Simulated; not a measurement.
**Ta₃Ge: rattling a relaxed structure**

The cell was found from a structure generator's guess, not taken from experiment.

These are results of an electronic-structure code, DFT PBE, scalar-relativistic, plane waves, PAW, not measurements. Cutoff 420 eV; k points 14×14×8 on the computed 4-atom cell (Γ-centred); Gaussian smearing, width 0.10 eV; no spin polarisation.

The cell below (4 atoms, space group P4/mmm (No. 123)) is relaxed within its symmetry.

```
Ta Ge
1.0
     3.42210    0.00000    0.00000
     0.00000    3.42210    0.00000
     0.00000    0.00000    5.95289
Ta Ge
3 1
Direct
  0.00000 0.00000 0.00000
  0.50000 0.50000 0.26064
  0.50000 0.50000 0.73936
  0.00000 0.00000 0.50000
```

For the test a repeat of it with 8 atoms (edges 3.42, 5.95, 6.84 Å) was strained at random (σ = 1.5 % a component), the atoms were moved at random (σ = 0.15 Å), and all was relaxed again on a coarse 6×4×4 mesh (in the run’s order of axes) with 0.20 eV smearing, with no symmetry imposed.

Spin–orbit coupling, which can matter for Ta, is left out.

Q: Is the structure stable against such a distortion?

A: It returns, within 1 meV/atom of the unmoved cell on that mesh and with the same symmetry when read at 0.1 Å. No instability shows in this cell; modes of other wave vectors, which need another repeat, aren't tested.

Wall times, where recorded: PBE single point (8 atoms), 16 s; PBE cell relaxation (2 runs, 4 to 8 atoms), 81 s to 5.9 min each. They ran on one thread of Arm Neoverse V2. The times give a sense of scale, and aren't a controlled comparison. The hosts were shared, and the program was a development build.
